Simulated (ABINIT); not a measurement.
DyN:

```xyz
2
Lattice="3.2917 0.0000 0.0000 -1.6459 2.8507 0.0000 0.0000 0.0000 3.2126" Properties=species:S:1:pos:R:3 pbc="T T T"
Dy    0.0000    0.0000    0.0000
N     1.6459    0.9502    1.6063
```

The cell comes from a database or a generator and needn't be the stable form of this composition.

Base run:

| Property | Result |
| --- | --- |
| Program | ABINIT 10.8.3 (patched build) |
| Functional | LDA |
| Potentials or basis | JTH PAW LDA v2.0 |
| Cutoff | 707 eV |
| k mesh | 7 × 7 × 6 |
| Occupations | gaussian, width 0.05 eV |
| Spin | collinear spin, ferromagnetic start |
| Starting moments | [5.0, 0.0] μB |
| Hubbard terms | Dy f U = 3 eV |

Its results: band gap on the k mesh 0.03 eV, indirect (least direct gap 0.07 eV); pressure -9.8 GPa; net moment 5.01 μB per cell; site moments Dy +4.96; N +0.00 μB.

Q: The run is repeated on the same cell with these changes: hubbard terms from Dy f U = 3 eV to Dy f U = 5 eV. What comes out?

A: Band gap on the k mesh 0.10 eV, indirect (least direct gap 0.11 eV); pressure -9.3 GPa; net moment 5.00 μB per cell; site moments Dy +5.00; N -0.02 μB.

Caveats: the magnetic or orbital state may not be the lowest; spin-orbit coupling is left out, which moves the levels of the heavy elements; an odd mesh through Γ misses points on the zone boundary, where band edges often lie.

Cost: of two timed runs behind this (LDA+U single point; inputs of 2 atoms), the shorter needed 2.6 min of wall time and the longer 3 min, on one thread of Arm Neoverse V1. Launch command: `abinit run.abi > log 2>&1`. The hosts were shared with other jobs.
